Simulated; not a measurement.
# Computed properties of Cd₂SeO (ordering on zincblende)

All numbers come from an electronic-structure code. Simulation only: non-magnetic, and no claim that this is the phase found in nature.

The cell is Cd₂SeO as one 4-atom ordering (P-4m2) on the zincblende lattice; cell and atoms were relaxed with r2SCAN. Space group P-4m2 (No. 115), tetragonal; conventional cell a = 4.017 Å, c = 5.361 Å, 21.63 Å³ an atom. O has 4 Cd at 2.25 Å; Cd has 2 O at 2.25 Å and 2 Se at 2.62 Å; Se has 4 Cd at 2.62 Å.

```yaml
crystal:
  lattice:
    - [4.01694, 0.00000, 0.00000]
    - [0.00000, 4.01694, 0.00000]
    - [0.00000, 0.00000, 5.36109]
  atoms:
    - { symbol: O, position: [0.00000, 0.00000, 0.00000] }
    - { symbol: Cd, position: [0.00000, 0.50000, 0.81257] }
    - { symbol: Se, position: [0.50000, 0.50000, 0.50000] }
    - { symbol: Cd, position: [0.50000, 0.00000, 0.18743] }
```

Relaxed lattice by functional, symmetry kept:
```csv
functional,k mesh,a (Å),c (Å),volume (Å³/atom)
PBE,6×6×4,4.027,5.539,22.46
r2SCAN,6×6×4,4.017,5.361,21.63
```

Gaps on the r2SCAN cell, each the least over its mesh and the special points:
```tsv
level	k mesh	gap (eV)	kind	edges	least direct gap (eV)	rough cost
PBE	6×6×6	none (overlap 0.01)	–	–	–	12 core-seconds
PBE+SOC	6×6×6	0.06	indirect	Γ–Z (0.33) → Γ–Z (0.10)	0.10	40 core-seconds
r2SCAN	6×6×6	0	–	–	–	14 core-seconds
HSE06	4×4×4	0.40	direct	Γ	0.40	2 core-minutes
```
All runs use a smearing of 0.02 eV.
Wave cutoffs: 420 eV, 500 eV (r2SCAN).
Points off the special ones are mesh points or PBE's searched band edges, reused at the other levels. Gaps under 0.1 eV (PBE+SOC) can't be told from a closed one: the bands may be in normal order or already inverted, which a gap's size doesn't show.
Costs come from shared machines and give only the order; PBE's includes the band path. The runs had 2 threads of Intel(R) Xeon(R) 6975P-C (Granite Rapids) (shared host).

The HSE06 gap is direct at Γ: 0.40 eV. The PBE+SOC gap is indirect, 0.06 eV (Γ–Z (0.33 of the way from Γ) to Γ–Z (0.10 of the way from Γ)), below the direct gap of 0.10 eV at Γ–Z (0.10 of the way from Γ). (This is within a few times the smearing of 0.02 eV, so the filling near the edges can be smeared.) With so small a gap spin-orbit coupling can invert the bands, which the size of the gap doesn't show: the edges may have crossed and parted again.

Direct and least gap lie within 0.04 eV at some levels, so the kind of gap isn't settled.

Only the levels marked +SOC include spin-orbit coupling.

The meshes of the hybrids are coarse, so their gaps aren't converged to the digits shown.
